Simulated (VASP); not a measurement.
# RbBr (a cell with a defect) in VASP: further runs

One crystal, RbBr (a cell with a defect), is run at these levels: PBE; tasks: single point.

All numbers are computed with VASP 6.6.1; they aren't measurements. Logs are shortened: lines on timing, memory, paths and dates and some standing lists are left out, and cuts for length are marked.

### 1 The crystal as given

The cell holds a defect, 8 atoms: a = 6.673 Å, b = 6.687 Å, c = 8.374 Å, α = 63.16°, β = 112.75°, γ = 92.38°.

The cell was built by a generator and needn't be a form met in nature.

### 2 Single point, PBE

Contents of INCAR:

```
SYSTEM = RbBr
PREC     = Accurate       ! precision mode
ENCUT    = 520            ! plane-wave cutoff, eV
EDIFF    = 1E-6           ! SCF threshold, eV
ISMEAR   = -1             ! smearing method
SIGMA    = 0.05           ! smearing width, eV
LREAL    = .False.        ! projectors in reciprocal space
LASPH    = .True.         ! aspherical terms in the spheres
NELM     = 100            ! most SCF steps
ALGO     = Fast           ! electronic algorithm
ISIF     = 2              ! what is computed and relaxed
LWAVE    = .False.        ! write WAVECAR
LCHARG   = .False.        ! write CHGCAR
GGA      = PE             ! functional
NBANDS   = 42             ! bands
```

Contents of KPOINTS:

```
regular mesh
0
Gamma
  3 3 2
  0 0 0
```

Contents of POSCAR:

```
RbBr
1.0
   -6.6706450000      0.1189040000     -0.1400660000
    0.1400660000      0.1494360000      6.6840660000
    3.2864510000      6.8293390000      3.5615030000
Rb Br
4 4
Direct
    0.0191211100      0.0116051581      0.9890963379
    0.4899211909      0.5225933832      0.9909357474
    0.7763900363      0.7217066728      0.5183131429
    0.7308620483      0.2411965414      0.4912179836
    0.2562633682      0.2511897777      0.5040062391
    0.2525825808      0.7103213552      0.5045357009
    0.9856584387      0.5081436057      0.0029228775
    0.4979435255      0.0070546325      0.9789092776
```

Potentials or basis: VASP PAW PBE potentials, release 64 (Rb_sv, Br).

Command:

```bash
$ cat potpaw_PBE.64/Rb_sv/POTCAR potpaw_PBE.64/Br/POTCAR > POTCAR
$ mpirun -np 1 vasp_std > vasp.out
```

OUTCAR:

```text
SYSTEM = RbBr
   PREC = Accurate
   ENCUT = 520
   EDIFF = 1E-6
   ISMEAR = -1
   LREAL = .False.
   LASPH = .True.
   NELM = 100
   ISIF = 2
   GGA = PE

 ion  position               nearest neighbor table
   1  0.019  0.012  0.989-   8 3.23   7 3.32   7 3.39   4 3.42   8 3.45   6 3.51   3 4.42   2 4.55
                             2 4.62   2 4.71   3 4.85   3 4.86   3 4.97   2 5.02   4 5.69
   2  0.490  0.523  0.991-   8 3.19   7 3.27   6 3.35   7 3.40   4 3.41   8 3.50   1 4.55   3 4.62
                             1 4.62   3 4.69   1 4.71   3 4.85   3 4.98   1 5.02   4 5.44
   3  0.776  0.722  0.518-   6 3.23   4 3.32   7 3.32   4 3.40   6 3.45   8 3.68   1 4.42   2 4.62
                             2 4.69   2 4.85   1 4.85   1 4.86   1 4.97   2 4.98
   4  0.731  0.241  0.491-   5 3.21   3 3.32   3 3.40   2 3.41   1 3.42   5 3.46   2 5.44   1 5.69

   5  0.256  0.251  0.504-   4 3.21   4 3.46
   6  0.253  0.710  0.505-   3 3.23   2 3.35   3 3.45   1 3.51
   7  0.986  0.508  0.003-   2 3.27   1 3.32   3 3.32   1 3.39   2 3.40
   8  0.498  0.007  0.979-   2 3.19   1 3.23   1 3.45   2 3.50   3 3.68

  LATTYP: Found a triclinic cell.
 ALAT       =     6.6731747588
 B/A-ratio  =     1.4447910191
 C/A-ratio  =     1.2013674169
 COS(alpha) =     0.0041955076
 COS(beta)  =     0.3692967060
 COS(gamma) =     0.7209389406

  Lattice vectors:

 A1 = (  -6.6706450000,   0.1189040000,  -0.1400660000)
 A2 = (  -6.8107110000,  -0.0305320000,  -6.8241320000)
 A3 = (  -3.1463850000,  -6.6799030000,   3.1225630000)

Analysis of symmetry for initial positions (statically):
=====================================================================
 Subroutine PRICEL returns:
 Original cell was already a primitive cell.

 Routine SETGRP: Setting up the symmetry group for a
 triclinic supercell.

 Subroutine GETGRP returns: Found  1 space group operations
 (whereof  1 operations were pure point group operations)
 out of a pool of  2 trial point group operations.

The static configuration has the point symmetry C_1 .

Analysis of symmetry for dynamics (positions and initial velocities):
=====================================================================
 Subroutine PRICEL returns:
 Original cell was already a primitive cell.

 Routine SETGRP: Setting up the symmetry group for a
 triclinic supercell.

 Subroutine GETGRP returns: Found  1 space group operations
 (whereof  1 operations were pure point group operations)
 out of a pool of  2 trial point group operations.

The dynamic configuration has the point symmetry C_1 .

[... 103 lines left out ...]
   POTIM  = 0.5000    time-step for ionic-motion
   TEBEG  =    0.0;   TEEND  =   0.0 temperature during run
   PSTRESS=    0.0 pullay stress
   NELECT =      64.0000    total number of electrons
   NUPDOWN=      -1.0000    fix difference up-down
   EMIN   =  10.00;   EMAX   =-10.00  energy-range for DOS
   EFERMI =   0.00;   METHOD = LEGACY
   ISMEAR =    -1;   SIGMA  =   0.05  broadening in eV -4-tet -1-fermi 0-gaus
   EFERMI_NEDOS =   21; number of points for ismear=-14 and -15
   IALGO  =     68    algorithm
   IMIX   =      4    mixing-type and parameters
     AMIX     =   0.40;   BMIX     =  1.00
     AMIX_MAG =   1.60;   BMIX_MAG =  1.00
  volume/ion in A,a.u.               =      37.93       255.96
  Fermi-wavevector in a.u.,A,eV,Ry     =   0.974493  1.841524 12.920581  0.949636
  Thomas-Fermi vector in A             =   2.104957
   LORBIT       =      0    0 simple, 1 ext, 2 COOP (PROOUT), +10 PAW based schemes
   GGA     = PE    functional components
   LHFCALC =     F    Hartree Fock is set to
   AEXX    =    0.0000 exact exchange contribution
   IVDW    =     0    specifies the selected vdW correction
   LEPSILON=     F    determine dielectric tensor
   LRPA    =     F    only Hartree local field effects (RPA)
 non-spin polarized calculation
 RMM-DIIS sequential band-by-band and
  energy-cutoff  :      520.00
  volume of cell :      303.44
 maximum number of plane-waves:      8193
 NGX is ok and might be reduce to    50
   NGX = 25   NGY = 25   NGZ = 31

 number of electron      63.9999998 magnetization

 Free energy of the ion-electron system (eV)
  ---------------------------------------------------
  ext. energy  EPLUGINS =         0.00000000
  ---------------------------------------------------
  free energy    TOTEN  =       -19.78121187 eV

  energy without entropy =      -19.77871135  energy(sigma->0) =      -19.77996161

 E-fermi :   1.9611     XC(G=0):  -7.5068

 val. band max:        1.7283948627   @ k =   0.0000   0.0000   0.0000
 cond. band min:       2.1135738557   @ k =   0.0000   0.0000   0.0000
 fundamental gap:      0.3851789930
 Fermi energy:         1.9611212361

 k-point     1 :       0.0000    0.0000    0.0000
  band No.  band energies     occupation
      1     -27.8932      2.00000
      2     -26.9101      2.00000
      3     -26.2203      2.00000
      4     -26.0985      2.00000
      5     -13.4971      2.00000
      6     -13.3342      2.00000
[... 439 lines left out ...]
     41       5.8810      0.00000
     42       6.5413      0.00000

------------------------ aborting loop because EDIFF is reached ----------------------------------------

  FORCE on cell =-STRESS in cart. coord.  units (eV):
  Direction    XX          YY          ZZ          XY          YZ          ZX
  --------------------------------------------------------------------------------------
  -------------------------------------------------------------------------------------
  Total       -3.1840917      6.8353566     12.1020784     -0.8733442      0.5415759      0.3442246
  in kB      -16.8123095     36.0913385     63.9001349     -4.6113413      2.8595729      1.8175389
  external PRESSURE =      27.7263880 kB  Pullay stress =       0.0000000 kB

 VOLUME and BASIS-vectors are now :
 -----------------------------------------------------------------------------
  energy-cutoff  :      520.00
  volume of cell :      303.44
      direct lattice vectors                 reciprocal lattice vectors
    -6.670645000  0.118904000 -0.140066000    -0.148681643  0.070749442  0.001533906
     0.140066000  0.149436000  6.684066000    -0.004548010 -0.076777682  0.151421361
     3.286451000  6.829339000  3.561503000     0.002688178  0.146875262 -0.003340029

 POSITION                                       TOTAL-FORCE (eV/Angst)
 -----------------------------------------------------------------------------------
      3.12469      6.75888      3.59756         0.132691      0.821071      0.066555
      0.06177      6.90378      6.95365         0.101610     -0.701138     -0.229708
     -3.37453      3.73990      6.56116         0.059992     -0.189857      0.134253
     -3.22717      3.47764      3.25928         0.031522     -0.074101     -0.173759
     -0.01787      3.51004      3.43810         0.110664     -0.323180     -1.049027
      0.07273      3.58183      6.50936        -0.120096     -0.055104      1.004888
     -6.49420      0.21310      3.26882        -0.076633     -0.712097     -0.030025
     -0.10348      6.74556      3.46380        -0.239751      1.234407      0.276824
 -----------------------------------------------------------------------------------
    total drift:                                0.000061      0.000515      0.000114

  FREE ENERGIE OF THE ION-ELECTRON SYSTEM (eV)
  ---------------------------------------------------
  free  energy   TOTEN  =       -19.7812118746 eV

  energy  without entropy=      -19.7787113457  energy(sigma->0) =      -19.77996161
```

OSZICAR:

```text
N       E                     dE             d eps       ncg     rms          rms(c)
DAV:   1     0.452118809124E+03    0.45212E+03   -0.27076E+04   840   0.130E+03
DAV:   2     0.214667004505E+02   -0.43065E+03   -0.41455E+03  1108   0.255E+02
DAV:   3    -0.207596157862E+02   -0.42226E+02   -0.42048E+02  1118   0.809E+01
[... 13 lines left out ...]
RMM:  17    -0.197812035218E+02   -0.10842E-04   -0.10045E-04  1500   0.263E-02    0.647E-03
RMM:  18    -0.197812073796E+02   -0.38578E-05   -0.45356E-05  1517   0.198E-02    0.154E-03
RMM:  19    -0.197812097202E+02   -0.23406E-05   -0.24422E-05  1363   0.139E-02    0.160E-03
RMM:  20    -0.197812112450E+02   -0.15248E-05   -0.13386E-05  1283   0.103E-02    0.946E-04
RMM:  21    -0.197812118746E+02   -0.62962E-06   -0.54908E-06  1134   0.732E-03
   1 F= -.19781212E+02 E0= -.19779962E+02  d E =-.250053E-02
```

It took 2.5 min on 1 thread of AMD EPYC 9R45 (Zen 5), shared host; peak memory 0.41 GiB.

Results:

```
Free energy            : -19.7812 eV
Pressure               : 2.8 GPa
Largest force          : 1.288 eV/Å
Band gap on the k mesh : 0.39 eV, direct
```

Forces in eV/Å, atoms in the order of the input:
```
Rb   0.133  0.821  0.067
Rb   0.102 -0.701 -0.230
Rb   0.060 -0.190  0.134
Rb   0.032 -0.074 -0.174
Br   0.111 -0.323 -1.049
Br  -0.120 -0.055  1.005
Br  -0.077 -0.712 -0.030
Br  -0.240  1.234  0.277
```

Levels at points of the mesh, in eV from the valence-band top:
```tsv
k point	band 28	band 29	band 30	band 31	band 32	band 33	band 34	band 35	band 36	band 37
(0.00, 0.00, 0.00)	-2.86	-2.59	-2.02	-1.13	0.00	0.39	2.00	2.17	2.54	3.22
(0.00, 0.00, 0.50)	-2.77	-2.73	-2.06	-1.12	0.00	0.99	1.57	2.03	2.36	2.42
```

Caveat: the k mesh is coarse (spacing up to 0.46 Å⁻¹), so the values aren't converged.

### 3 Single point, PBE

Contents of INCAR:

```
PREC     = Accurate       # precision mode
ENCUT    = 520            # plane-wave cutoff, eV
EDIFF    = 1E-6           # SCF threshold, eV
ISMEAR   = -1             # smearing method
SIGMA    = 0.05           # smearing width, eV
LREAL    = False          # projectors in reciprocal space
LASPH    = True           # aspherical terms in the spheres
NELM     = 100            # most SCF steps
ALGO     = Fast           # electronic algorithm
ISIF     = 2              # what is computed and relaxed
LWAVE    = False          # write WAVECAR
LCHARG   = True           # write CHGCAR
GGA      = PE             # functional
LELF     = True           # ELF
LVHAR    = True         
NBANDS   = 42             # bands
```

Contents of KPOINTS:

```
Automatic mesh
0
Gamma
  3 3 2
```

Contents of POSCAR:

```
RbBr
1.0
   -6.6706450000      0.1189040000     -0.1400660000
    0.1400660000      0.1494360000      6.6840660000
    3.2864510000      6.8293390000      3.5615030000
Rb Br
4 4
Direct
    0.0194260558      0.0127210264      0.9842655614
    0.4862017707      0.5301957276      0.9819382719
    0.7804284399      0.7173040165      0.5302376839
    0.7242620729      0.2529541436      0.4836590902
    0.2621250722      0.2358872586      0.5058872070
    0.2553754268      0.7047755420      0.5173729115
    0.9850246517      0.5091649607     -0.0033695715
    0.4963149060      0.0096891686      0.9806050427
```

Potentials or basis: VASP PAW PBE potentials, release 64 (Rb_sv, Br).

Command:

```bash
$ cat potpaw_PBE.64/Rb_sv/POTCAR potpaw_PBE.64/Br/POTCAR > POTCAR
$ mpirun -np 1 vasp_std > vasp.out
```

Run time: 2.5 min. Hardware: 1 thread of AMD EPYC 9R45 (Zen 5), shared host; peak memory 0.41 GiB.

The run converged. Its results:

| Property | Result |
| --- | --- |
| Free energy | -19.8703 eV |
| Pressure | 2.9 GPa |
| Largest force | 1.327 eV/Å |
| Band gap on the k mesh | 0.52 eV, direct |

Forces on the atoms (eV/Å):
```
Rb   0.196  0.839  0.052
Rb   0.070 -0.523 -0.210
Rb   0.078 -0.365  0.210
Rb  -0.058 -0.148 -0.196
Br   0.118 -0.412 -0.662
Br  -0.080 -0.208  0.509
Br  -0.036 -0.446  0.012
Br  -0.289  1.263  0.285
```

Stress tensor (GPa, compression positive):
```
-1.43 -0.40  0.17
-0.40  3.96  0.41
 0.17  0.41  6.02
```

Levels at points of the mesh, in eV from the valence-band top:
```tsv
k point	band 30	band 31	band 32	band 33	band 34	band 35
(0.00, 0.00, 0.00)	-1.94	-1.06	0.00	0.52	2.14	2.36
(0.00, 0.00, 0.50)	-1.97	-1.06	0.00	1.13	1.74	2.18
```

Caveat: the k mesh is coarse (spacing up to 0.46 Å⁻¹), so the values aren't converged.

### 4 Single point, PBE

Contents of INCAR:

```
  PREC = Accurate
  ENCUT = 520
  EDIFF = 1E-6
  ISMEAR = -1
  SIGMA = 0.05
  LREAL = F
  LASPH = T
  NELM = 100
  ALGO = Fast
  ISIF = 2
  LWAVE = F
  LCHARG = F
  GGA = PE
  NBANDS = 42
```

Contents of KPOINTS:

```
regular mesh
0
Gamma
  3 3 2
```

Contents of POSCAR:

```
RbBr
1.0
   -6.6706450000      0.1189040000     -0.1400660000
    0.1400660000      0.1494360000      6.6840660000
    3.2864510000      6.8293390000      3.5615030000
Rb Br
4 4
Direct
    0.0203145543      0.0126293717      0.9822091472
    0.4818107494      0.5374231971      0.9720941370
    0.7834505103      0.7143770820      0.5402393917
    0.7180820416      0.2635206200      0.4762319905
    0.2665847128      0.2201763343      0.5064371150
    0.2579179742      0.7016327593      0.5286001073
    0.9838760779      0.5108878493     -0.0106181342
    0.4975855199      0.0110160419      0.9860516366
```

Potentials or basis: VASP PAW PBE potentials, release 64 (Rb_sv, Br).

Command:

```bash
$ cat potpaw_PBE.64/Rb_sv/POTCAR potpaw_PBE.64/Br/POTCAR > POTCAR
$ mpirun -np 1 vasp_std > vasp.out
```

OUTCAR:

```text
PREC = Accurate
   ENCUT = 520
   EDIFF = 1E-6
   ISMEAR = -1
   LREAL = F
   LASPH = T
   NELM = 100
   ISIF = 2
   GGA = PE

 ion  position               nearest neighbor table
   1  0.020  0.013  0.982-   8 3.17   7 3.33   7 3.38   4 3.48   8 3.50   6 3.72   3 4.32   2 4.57
                             2 4.57   3 4.70   2 4.70   3 5.03   3 5.08   2 5.08   4 5.68   4 5.69
   2  0.482  0.537  0.972-   6 3.06   8 3.22   7 3.31   7 3.38   4 3.43   8 3.47   5 4.27   3 4.44
                             3 4.48   1 4.57   1 4.57   1 4.70   3 5.06   1 5.08   3 5.18   4 5.43
   3  0.783  0.714  0.540-   7 3.07   6 3.21   4 3.28   6 3.47   4 3.48   8 3.78   1 4.32   2 4.44
                             2 4.48   1 4.70   1 5.03   2 5.06   1 5.08   2 5.18
   4  0.718  0.264  0.476-   5 3.11   3 3.28   2 3.43   1 3.48   3 3.48   5 3.58   2 5.43   1 5.68
                             1 5.69   1 5.76
   5  0.267  0.220  0.506-   4 3.11   4 3.58   2 4.27
   6  0.258  0.702  0.529-   2 3.06   3 3.21   3 3.47   1 3.72
   7  0.984  0.511  0.989-   3 3.07   2 3.31   1 3.33   2 3.38   1 3.38
   8  0.498  0.011  0.986-   1 3.17   2 3.22   2 3.47   1 3.50   3 3.78

  LATTYP: Found a triclinic cell.
 ALAT       =     6.6731747588
 B/A-ratio  =     1.4447910191
[... 194 lines left out ...]
      2     -26.8110      2.00000
      3     -26.3189      2.00000
      4     -25.9225      2.00000
      5     -13.6567      2.00000
      6     -13.3181      2.00000
[... 439 lines left out ...]
     41       5.9461      0.00000
     42       6.5723      0.00000

------------------------ aborting loop because EDIFF is reached ----------------------------------------

  FORCE on cell =-STRESS in cart. coord.  units (eV):
  Direction    XX          YY          ZZ          XY          YZ          ZX
  --------------------------------------------------------------------------------------
  -------------------------------------------------------------------------------------
  Total       -2.1778664      8.5439757     10.8485410     -0.6447622      1.0091566      0.2257472
  in kB      -11.4993433     45.1130112     57.2813374     -3.4044064      5.3284439      1.1919669
  external PRESSURE =      30.2983351 kB  Pullay stress =       0.0000000 kB

 VOLUME and BASIS-vectors are now :
 -----------------------------------------------------------------------------
  energy-cutoff  :      520.00
  volume of cell :      303.44
      direct lattice vectors                 reciprocal lattice vectors
    -6.670645000  0.118904000 -0.140066000    -0.148681643  0.070749442  0.001533906
     0.140066000  0.149436000  6.684066000    -0.004548010 -0.076777682  0.151421361
     3.286451000  6.829339000  3.561503000     0.002688178  0.146875262 -0.003340029

 POSITION                                       TOTAL-FORCE (eV/Angst)
 -----------------------------------------------------------------------------------
      3.09424      6.71214      3.57971         0.241080      0.816462      0.040122
      0.05603      6.77636      6.98680         0.034295     -0.223761     -0.146137
     -3.35059      3.88939      6.58927         0.090997     -0.626973      0.248489
     -3.18805      3.37711      3.35691        -0.144863     -0.203664     -0.190583
     -0.08307      3.52323      3.23801         0.146818     -0.392438     -0.258076
      0.11501      3.74551      6.53624        -0.053582     -0.469960     -0.016788
     -3.23997      6.95016      6.80069         0.004179     -0.100090      0.058189
     -0.07706      6.79489      3.51576        -0.318926      1.200423      0.264783
 -----------------------------------------------------------------------------------
    total drift:                                0.000222      0.000292      0.000284

  FREE ENERGIE OF THE ION-ELECTRON SYSTEM (eV)
  ---------------------------------------------------
  free  energy   TOTEN  =       -19.9338088966 eV

  energy  without entropy=      -19.9335230903  energy(sigma->0) =      -19.93366599
```

OSZICAR:

```text
N       E                     dE             d eps       ncg     rms          rms(c)
DAV:   1     0.452734242786E+03    0.45273E+03   -0.27051E+04   840   0.130E+03
DAV:   2     0.201976846914E+02   -0.43254E+03   -0.41853E+03  1148   0.255E+02
DAV:   3    -0.208660456264E+02   -0.41064E+02   -0.40892E+02  1136   0.798E+01
[... 13 lines left out ...]
RMM:  17    -0.199338004972E+02   -0.97234E-05   -0.90125E-05  1479   0.255E-02    0.381E-03
RMM:  18    -0.199338048752E+02   -0.43780E-05   -0.39926E-05  1470   0.187E-02    0.220E-03
RMM:  19    -0.199338071290E+02   -0.22538E-05   -0.22306E-05  1345   0.132E-02    0.145E-03
RMM:  20    -0.199338082736E+02   -0.11447E-05   -0.10270E-05  1249   0.971E-03    0.878E-04
RMM:  21    -0.199338088966E+02   -0.62291E-06   -0.56119E-06  1114   0.717E-03
   1 F= -.19933809E+02 E0= -.19933666E+02  d E =-.285806E-03
```

It took 2.5 min on 1 thread of AMD EPYC 9R45 (Zen 5), shared host; peak memory 0.41 GiB.

Results:

```
Free energy            : -19.9338 eV
Pressure               : 3.0 GPa
Largest force          : 1.270 eV/Å
Band gap on the k mesh : 0.65 eV, direct
```

Forces in eV/Å, atoms in the order of the input:
```
Rb   0.241  0.816  0.040
Rb   0.034 -0.224 -0.146
Rb   0.091 -0.627  0.248
Rb  -0.145 -0.204 -0.191
Br   0.147 -0.392 -0.258
Br  -0.054 -0.470 -0.017
Br   0.004 -0.100  0.058
Br  -0.319  1.200  0.265
```

Levels at points of the mesh, in eV from the valence-band top:
| k point | band 30 | band 31 | band 32 | band 33 | band 34 | band 35 |
| --- | --- | --- | --- | --- | --- | --- |
| (0.00, 0.00, 0.00) | -1.87 | -1.05 | 0.00 | 0.65 | 2.30 | 2.60 |
| (0.00, 0.00, 0.50) | -1.91 | -1.06 | 0.00 | 1.28 | 1.96 | 2.33 |

Caveat: the k mesh is coarse (spacing up to 0.46 Å⁻¹), so the values aren't converged.
